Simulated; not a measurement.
All numbers below come from DFT PBE, scalar-relativistic, plane waves, PAW. Settings: cutoff 420 eV, Γ-centred meshes spaced at most about 0.3 Å⁻¹, and about 0.25 Å⁻¹ or finer for metals (2π included), Gaussian smearing. No spin polarisation.

Temperature and zero-point effects are left out.

Question: Order these relaxed structures of Si₂Sn by energy, lowest first, with the energy over the lowest of them.
A.

```
Si Sn
1.0
     0.00000    3.84721    3.84721
     3.84721    0.00000    3.84721
     3.84721    3.84721    0.00000
Si Sn
4 2
Direct
  0.12500 0.12500 0.12500
  0.62500 0.12500 0.12500
  0.12500 0.12500 0.62500
  0.12500 0.62500 0.12500
  0.50000 0.50000 0.50000
  0.75000 0.75000 0.75000
```

B.

```
Si Sn
1.0
     5.33024    0.00000    0.00000
     0.00000    5.33024    0.00000
     0.00000    0.00000    6.26212
Si Sn
4 2
Direct
  0.50000 0.00000 0.68290
  0.00000 0.50000 0.81710
  0.00000 0.50000 0.18290
  0.50000 0.00000 0.31710
  0.50000 0.50000 0.75000
  0.50000 0.50000 0.25000
```

C.

```
Si Sn
1.0
     0.00000    3.28122    3.28122
     3.28122    0.00000    3.28122
     3.28122    3.28122    0.00000
Si Sn
2 1
Cartesian
  1.6406 1.6406 1.6406
  4.9218 4.9218 4.9218
  0.0000 0.0000 0.0000
```

D.

```
Si Sn
1.0
     4.14856    0.00000    0.00000
    -2.07428    3.59276    0.00000
     0.00000    0.00000   10.17381
Si Sn
4 2
Direct
  0.33333 0.66667 0.53463
  0.66667 0.33333 0.23316
  0.33333 0.66667 0.76684
  0.66667 0.33333 0.46537
  0.00000 0.00000 0.85969
  0.00000 0.00000 0.14031
```

E.

```
Si Sn
1.0
     5.69175    0.00000    0.00000
    -2.84587    4.92920    0.00000
     0.00000    0.00000    4.39639
Si Sn
4 2
Cartesian
  0.0000 0.0000 2.1982
  0.7181 1.2438 0.0000
  -2.1278 3.6854 0.0000
  4.2556 0.0000 0.0000
  2.8459 1.6431 2.1982
  0.0000 3.2861 2.1982
```

Answer: D (0 meV/atom), A (315 meV/atom), E (349 meV/atom), C (617 meV/atom), B (786 meV/atom). Forms: D P-3m1; A cubic Laves (C15) type, Fd-3m; E P-62m; C anti-fluorite type, Fm-3m; B P4_2/mmc. Counting Si atoms around Sn (those within 1.25 times the shortest such distance or 1.15 times the sum of covalent radii; the shortest distance is added where it is long for a bond): D has Sn 3; A has Sn 12 from 3.2 Å; E has Sn 9 from 3.1 Å; C has Sn 8; B has Sn 4. All come from invented guesses. Even the lowest of the cells shown lies +0.13 eV/atom against the elements.

Cells relaxed within their symmetry can be saddle points. Some candidate types were left out of the draw beforehand, so a known form may be missing.
